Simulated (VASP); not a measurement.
PbS, 16 atoms in the cell. The cell holds a slab with vacuum, 16 atoms: a = 4.136 Å, b = 5.849 Å, c = 28.477 Å, α = 90.00°, β = 90.00°, γ = 90.00°. The cell was built by a generator and needn't be a form met in nature.

```yaml
Program: VASP 6.6.1
Task: relaxation of the atoms
Functional: LDA
Potentials_or_basis: VASP PAW LDA potentials, release 64 (Pb_d, S)
Cutoff: 520 eV
k_mesh: 6 × 5 × 1
Occupations: gaussian, width 0.03 eV
Spin: no spin polarisation
Dipole_correction: yes
Further_INCAR_settings: ALGO = Normal; EDIFF = 1e-06; IBRION = 2; EDIFFG = -0.01; NSW = 90
```

Potentials or basis: VASP PAW LDA potentials, release 64 (Pb_d, S).

The run is started by

```bash
$ cat potpaw_LDA.64/Pb_d/POTCAR potpaw_LDA.64/S/POTCAR > POTCAR
$ mpirun -np 4 vasp_std > vasp.out
```

Hardware: 4 MPI ranks on Intel(R) Xeon(R) 6975P-C (Granite Rapids), on a shared host.

Task: Estimate the wall time of this run.

Result: It took 48 min on 4 MPI ranks on Intel(R) Xeon(R) 6975P-C (Granite Rapids) (shared host), peak memory 0.98 GiB a rank. Counts: scf iterations 209, k points 12, ion steps 23.
